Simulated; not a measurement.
## Y, omega (AlB2-type): geometry optimisation

These are results of DFT, PBE, plane waves (420 eV) with PAW, scalar-relativistic, not measurements.

k-point mesh 7×7×9, Fermi-Dirac smearing 0.1 eV, no spin polarisation. Cell and atoms relax.

Starting structure:

```cif
data_structure
_symmetry_space_group_name_H-M 'P 1'
_symmetry_Int_Tables_number 1
_cell_length_a 5.7139
_cell_length_b 5.7139
_cell_length_c 3.5026
_cell_angle_alpha 90.000
_cell_angle_beta 90.000
_cell_angle_gamma 120.000
_cell_volume 99.03
loop_
_atom_site_label
_atom_site_type_symbol
_atom_site_fract_x
_atom_site_fract_y
_atom_site_fract_z
_atom_site_occupancy
Y1 Y 0.00000 0.00000 0.00000 1
Y2 Y 0.33333 0.66667 0.50000 1
Y3 Y 0.66667 0.33333 0.50000 1
```

Problem. The pressure at the start is -0.6 GPa. By how much does the volume change?

Solution. From 33.01 to 32.55 Å³ per atom, -1.4 %. The final cell has a = 5.652 Å, c = 3.529 Å (c/a = 0.624).

Problem. How much energy does the relaxation gain?

Solution. 2.2 meV per atom.

Path of the relaxation (the plane waves are chosen anew near the end, which can shift the energy a little):

| step | E − E(final) (meV/atom) | V (Å³/atom) | P (GPa) | max force (eV/Å) |
| --- | --- | --- | --- | --- |
| 0 | 2.22 | 33.012 | -0.57 | 0.000 |
| 1 | 0.08 | 32.528 | 0.02 | 0.000 |
| 2 | -0.01 | 32.546 | 0.01 | 0.000 |
| 3 | 0.00 | 32.546 | 0.01 | 0.000 |

Cost: the PBE relaxation behind this (3 atoms in its input) took 21 s on one thread of Intel Xeon Platinum 8259CL (Skylake/Cascade Lake). Launch command: `dft run input.yaml --threads 1 --pin off --max-ram 3584MiB --backend cpu --events-out ev --progress --plain --runs-dir out`. The host was shared, and the program was a development build.
